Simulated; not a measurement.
These are results of DFT PBE, scalar-relativistic, plane waves, PAW, not measurements. Settings: cutoff 420 eV, Γ-centred meshes spaced at most about 0.3 Å⁻¹, and about 0.25 Å⁻¹ or finer for metals (2π included), Gaussian smearing. Collinear spin in cells that started with moments and kept them past the coarse steps, no spin elsewhere.

These are static total energies at zero pressure. All come from trial cells, and lower structures may exist.

Problem. These unrelaxed guesses for ZrNbSe₃ are each relaxed within their symmetry. Order them by the energy at which they end, lowest first.
A.

```xyz
5
Lattice="4.6564 0.0000 0.0000 -2.3282 4.0325 0.0000 0.0000 0.0000 6.8243" Properties=species:S:1:pos:R:3 pbc="T T T"
Zr    0.0000    2.6884    0.0000
Nb    2.3282    1.3442    3.4122
Se    2.3282    1.3442    1.4603
Se    2.3282    1.3442    5.3640
Se    0.0000    0.0000    3.4122
```

B.

```xyz
10
Lattice="6.4188 0.0000 0.0000 0.0000 6.4188 0.0000 0.0000 0.0000 5.6211" Properties=species:S:1:pos:R:3 pbc="T T T"
Zr    3.2094    3.2094    0.0000
Zr    0.0000    0.0000    0.0000
Nb    3.2094    0.0000    1.5081
Nb    0.0000    3.2094    4.1130
Se    1.6047    1.6047    2.8106
Se    1.6047    4.8141    2.8106
Se    4.8141    4.8141    2.8106
Se    4.8141    1.6047    2.8106
Se    3.2094    0.0000    4.6165
Se    0.0000    3.2094    1.0046
```

C.

```xyz
5
Lattice="4.5542 0.0000 0.0000 0.0000 4.5542 0.0000 0.0000 0.0000 4.6306" Properties=species:S:1:pos:R:3 pbc="T T T"
Zr    0.0000    0.0000    0.0834
Nb    2.2771    2.2771    2.3153
Se    2.2771    2.2771    0.2037
Se    2.2771    0.0000    2.5005
Se    0.0000    2.2771    2.5005
```

D.

```xyz
5
Lattice="4.8050 0.0000 0.0000 0.0000 4.8050 0.0000 0.0000 0.0000 5.9472" Properties=species:S:1:pos:R:3 pbc="T T T"
Zr    0.0000    0.0000    2.9736
Nb    2.4025    2.4025    0.0000
Se    0.0000    2.4025    4.1222
Se    2.4025    0.0000    1.8249
Se    0.0000    0.0000    0.0000
```

Solution. A (ends in P-6m2, 0 meV/atom), C (ends in P4mm, 79 meV/atom), D (ends in P-4m2, 0.54 eV/atom), B (ends in P4/nmm, 0.58 eV/atom).

No dispersion correction is applied, so the spacing and binding between layers, chains or molecules are poorly described (P4mm), and this can change margins and order among such cells. In P-6m2, P4mm an odd number of electrons in the primitive cell allows no gap without spin; a larger cell or a magnetic state could open one. A magnetic state wasn't ruled out in cells without spin, among them P-6m2, P4mm. Another magnetic order may lie lower. Cells relaxed within their symmetry can be saddle points. Some structure types and database cells were kept out of the candidates from the start, so a known form may be missing.

Timing: 4 of the runs behind this (PBE cell relaxation; inputs of 5 to 10 atoms) took 73 s to 5 min of wall time each, on one thread of Intel Xeon 6975P-C (Granite Rapids). Launch command: `dft run input.yaml --threads 1 --pin off --max-ram 2560MiB --backend cpu --events-out ev --progress --plain --runs-dir out`. The hosts were shared, so the times are rough. The program was a development build.
